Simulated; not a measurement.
A crystal relaxed with r2SCAN has space group F-43m (No. 216) and a = 6.208 Å.

```csv
atom,site,x,y,z
K,4a,0.0000,0.0000,0.0000
Xx,4d,0.2500,0.2500,0.7500
```

The r2SCAN gap is indirect, 3.95 eV (X to L), below the direct gap of 4.18 eV at X. HSE06 gives an indirect gap of 4.60 eV, from X to L; the least direct gap is 4.82 eV at X. PBE gives an indirect gap of 3.65 eV, from X to L; the least direct gap is 3.80 eV at X. Meshes: r2SCAN 8×8×8, HSE06 6×6×6, PBE 8×8×8. r2SCAN's ε∞ is 2.3 in all directions.

Task: Which element is Xx?
A. Cs
B. Rb
C. H
D. F

Result: C. Xx is H: KH built on the zincblende prototype. K has 4 H at 2.69 Å; H has 4 K at 2.69 Å.

No spin polarisation and no zero-point or thermal motion; the cell was built from a prototype and may be hypothetical.

The meshes of the hybrids are coarse, so their gaps aren't converged to the digits shown.

Run times: 8 timed runs behind this (inputs of 2 atoms) needed 0.83 to 26 s of wall time each (median 3.3 s), on 2 threads of Arm Neoverse V2. The hosts were shared with other jobs. The program was a development build.
